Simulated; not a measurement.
**Structures of KZnAu: which is lowest?**

Plane-wave DFT with scalar-relativistic PAW potentials, cutoff 420 eV, Γ-centred meshes chosen by cell and gap, Gaussian smearing with energies taken to zero width. Every cell was relaxed (cell and atoms) in a run of its own, within the symmetry of its start. Functional: PBE.

Relaxed structures (starts from databases or built by putting these elements on another compound's sites):
A. P6_3/mmc, 6 atoms in the computed cell, a = 4.508 Å, c = 9.870 Å; sites (symmetry × multiplicity) K -3m. × 2, Zn -6m2 × 2, Au -6m2 × 2; start: built
B. P4/nmm, 6 atoms in the computed cell, a = 3.838 Å, c = 11.731 Å; sites (symmetry × multiplicity) K 4mm × 2, Zn 4mm × 2, Au -4m2 × 2; start: built

Q: Rank them by energy. Could pressure change the order?

A:
```csv
structure,group,E − E(lowest) (meV/atom),V (Å³/atom),gap on mesh (eV)
A,P6_3/mmc,0.0,28.95,0.00
B,P4/nmm,196,28.80,0.00
```

A is lowest, 196 meV/atom under B. The two lowest differ in volume by under 3 %, too little for a first-order estimate of what pressure does to that pair (other pairs aren't weighed here); with rigid cells even 3 % in favour of the higher one would need about 36 GPa. Other structures may lie lower than all of these, and vibrations aren't counted.

Spin-orbit coupling is left out, which matters for the bands of heavy elements.

Cost: of two timed runs behind this (PBE cell relaxation; inputs of 6 atoms), the shorter needed 2.1 min of wall time and the longer 2.7 min, on one thread of Arm Neoverse V1. Launch command: `dft run input.yaml --threads 1 --pin off --max-ram 2560MiB --backend cpu --events-out ev --progress --plain --runs-dir out`. The hosts were shared, and the program was a development build.
